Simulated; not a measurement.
Li3Sb: levels along high-symmetry lines

```yaml
crystal:
  lattice:
    - [0.00000, 3.27491, 3.27491]
    - [3.27491, 0.00000, 3.27491]
    - [3.27491, 3.27491, 0.00000]
  atoms:
    - { symbol: Sb, position: [0.00000, 0.00000, 0.00000] }
    - { symbol: Li, position: [0.50000, 0.50000, 0.50000] }
    - { symbol: Li, position: [0.25000, 0.25000, 0.25000] }
    - { symbol: Li, position: [0.75000, 0.75000, 0.75000] }
```

Atoms are numbered in the order listed.

The structure comes from a relaxation in the same program, started in the D03 type, and has space group Fm-3m. Whether it is a known phase or the ground state wasn't checked.

No spin–orbit coupling, which matters for the heavy atoms here.

These are results of DFT, PBE, all-electron LAPW, scalar-relativistic, not measurements.

Numerical set-up: a Γ-centred 11×11×11 k mesh, Fermi–Dirac smearing of 0.05 eV, basis error target 1 meV/atom, no spin polarisation.

Points in fractions of the reciprocal vectors of this cell: Γ (0, 0, 0), X (0.5, 0, 0.5), U (0.625, 0.25, 0.625), K (0.375, 0.375, 0.75), L (0.5, 0.5, 0.5), W (0.5, 0.25, 0.75). The path joins them by straight lines in the order Γ–X–U–K–Γ–L–W–X; legs that retrace an earlier one aren't tabulated. Energies are in eV from the top of the valence band.

Question: Metal or insulator at this level of theory?

Answer: An insulator or semiconductor: gap 0.71 eV, indirect from the line K (0.375, 0.375, 0.75)–Γ to X (0.5, 0, 0.5).

Question: Tabulate bands 14 to 18, counted from the lowest band of the run, along the path.

Answer: 
```
k (1/Å)  point  band 14  band 15  band 16  band 17  band 18
   0.00      Γ    -0.01    -0.01    -0.01     2.28     2.98
   0.14           -0.29    -0.22    -0.22     2.62     2.98
   0.27           -0.89    -0.67    -0.67     2.99     3.02
   0.41           -1.57    -1.16    -1.16     2.25     3.00
   0.55           -2.24    -1.58    -1.58     1.56     3.01
   0.69           -2.81    -1.90    -1.90     1.08     3.01
   0.82           -3.21    -2.09    -2.09     0.80     3.02
   0.96      X    -3.35    -2.16    -2.16     0.71     3.02
   1.01           -3.34    -2.19    -2.15     0.74     3.04
   1.06           -3.33    -2.27    -2.13     0.83     3.12
   1.10           -3.30    -2.39    -2.09     0.95     3.25
   1.15           -3.26    -2.53    -2.03     1.10     3.43
   1.20           -3.21    -2.67    -1.96     1.24     3.68
   1.25           -3.15    -2.82    -1.88     1.38     3.99
   1.30      U    -3.08    -2.94    -1.78     1.51     4.35
   1.38           -3.10    -2.91    -1.80     1.69     4.55
   1.47           -3.15    -2.77    -1.91     2.07     4.02
   1.55           -3.18    -2.65    -2.04     2.58     3.35
   1.63           -3.18    -2.65    -2.04     2.58     3.35
   1.72           -3.15    -2.77    -1.91     2.07     4.02
   1.80           -3.10    -2.91    -1.80     1.69     4.55
   1.89      K    -3.08    -2.94    -1.78     1.51     4.35
   2.03           -3.18    -2.79    -1.41     1.83     4.37
   2.18           -3.14    -2.41    -0.96     2.12     3.67
   2.32           -2.80    -1.93    -0.50     2.38     3.26
   2.47           -2.20    -1.37    -0.16     2.58     3.24
   2.61           -1.39    -0.78    -0.02     2.62     3.28
   2.76           -0.51    -0.25     0.00     2.51     3.05
   2.90      Γ    -0.01    -0.01    -0.01     2.28     2.98
   3.02           -0.42    -0.06    -0.06     2.44     3.08
   3.14           -1.21    -0.18    -0.18     2.50     3.25
   3.26           -2.03    -0.33    -0.33     2.46     3.13
   3.38           -2.75    -0.47    -0.47     2.41     2.80
   3.50           -3.32    -0.57    -0.57     2.37     2.49
   3.62           -3.69    -0.63    -0.63     2.29     2.29
   3.73      L    -3.82    -0.65    -0.65     2.22     2.22
   3.83           -3.80    -0.85    -0.73     2.28     2.28
   3.93           -3.73    -1.29    -0.96     2.35     2.43
   4.02           -3.61    -1.78    -1.27     2.45     2.64
   4.12           -3.45    -2.22    -1.62     2.58     2.87
   4.22           -3.24    -2.56    -1.97     2.71     3.11
   4.32           -3.01    -2.78    -2.30     2.82     3.30
   4.41      W    -2.85    -2.85    -2.50     2.87     3.38
   4.48           -2.97    -2.72    -2.48     2.52     3.78
   4.55           -3.08    -2.58    -2.44     2.04     4.12
   4.62           -3.18    -2.45    -2.38     1.61     3.75
   4.69           -3.25    -2.34    -2.31     1.24     3.44
   4.76           -3.31    -2.24    -2.23     0.95     3.21
   4.82           -3.34    -2.18    -2.18     0.77     3.07
   4.89      X    -3.35    -2.16    -2.16     0.71     3.02
```

Kohn–Sham gaps of semilocal functionals usually fall short of measured ones.

Timing: the run behind this (4 atoms in its input) needed 16 s (wall time) on one thread of Arm Neoverse V1. Launch command: `dft run input.yaml --threads 1 --pin off --max-ram 3072MiB --backend cpu --events-out ev --progress --plain --runs-dir out`. The host was shared, so the time is rough. The program was a development build.
